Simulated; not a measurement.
One structure, 3 elements: LiH3, KH3, RbH3

Plane-wave DFT with scalar-relativistic PAW potentials, cutoff 420 eV, Γ-centred meshes chosen by cell and gap, Gaussian smearing with energies taken to zero width. Every cell was relaxed (cell and atoms) in a run of its own, within the symmetry of its start. Functional: PBE.

All members share space group Fm-3m and the same sites; only the element on one set of sites changes (Li, K, Rb). Members needn't be the stable form of their composition. Energies over the elements, where given, are against the elements' standard states in the same functional (H₂, N₂, O₂ and halogens uncorrected, Hg as a solid). The first member:

Space group Fm-3m (No. 225). a = 4.348 Å, b = 4.348 Å, c = 4.348 Å, α = 90.00°, β = 90.00°, γ = 90.00°
```
atom site symmetry x y z
  Li    4a m-3m  0.0000  0.0000  0.0000
   H    4b m-3m  0.0000  0.0000  0.5000
   H    8c      -43m  0.2500  0.7500  0.2500
```

| compound | V (Å³/atom) | a (Å) | energy over elements (eV/atom) |
| --- | --- | --- | --- |
| LiH3 | 5.14 | 4.348 | 0.556 |
| RbH3 | 15.97 | 6.345 | 1.051 |

Question: Predict the member with K.

Answer: V (Å³/atom) 13.17, a (Å) 5.951, energy over elements (eV/atom) 0.969. Interpolating linearly in period between Li and Rb would give 12.36 Å³/atom (6.2 % too small), with 0.886 eV/atom over the elements. Over the whole series the volume grows at each step down the group; all are metallic on the mesh; none is bound against its elements in this structure, and Li comes closest.

Cost: 7 timed runs behind this took 3.3 to 31 s of wall time each (median 4.5 s), on one thread of various Arm Neoverse and Intel Xeon processors (where recorded). Launch command of the longest: `dft run input.yaml --threads 1 --pin off --max-ram 2560MiB --backend cpu --events-out ev --progress --plain --runs-dir out`. Some hosts were shared with other jobs. The program was a development build.
